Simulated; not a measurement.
BaHfO3 (Pm-3m) at 4 levels of theory

One geometry, relaxed with PBE; plane waves with PAW potentials, scalar-relativistic unless the row names spin-orbit coupling. No spin polarisation but for the spin–orbit row. Gaps are the least over mesh and band path; pressure is positive in compression, and isn't given for hybrids.

```
Ba Hf O
1.0
     4.20613    0.00000    0.00000
     0.00000    4.20613    0.00000
     0.00000    0.00000    4.20613
Ba Hf O
1 1 3
Direct
  0.50000 0.50000 0.50000
  0.00000 0.00000 0.00000
  0.00000 0.00000 0.50000
  0.50000 0.00000 0.00000
  0.00000 0.50000 0.00000
```

| level | cutoff (eV) | k mesh | gap (eV) | pressure (GPa) |
| --- | --- | --- | --- | --- |
| PBE | 420 | 6×6×6 | 3.62 | 0.0 |

Problem. What comes out on the same cell with r2SCAN, HSE06, PBE with spin-orbit coupling?

Solution.
```tsv
level	cutoff (eV)	k mesh	gap (eV)	pressure (GPa)
r2SCAN	500	6×6×6	4.15	-3.4
HSE06	420	4×4×4	5.13	-
PBE with spin-orbit coupling	420	6×6×6	3.53	-0.1
```

Spin-orbit coupling matters for the bands of heavy elements and enters only rows that name it.

It was reached by relaxing an invented guess, and it needn't be the stable form of this composition.

Cost: 6 of the runs behind this (inputs of 5 to 10 atoms) took 14 s to 7.5 min of wall time each (median 60 s), on one thread of Intel Xeon Platinum 8259CL (Skylake/Cascade Lake). The hosts were shared with other jobs. The program was a development build.
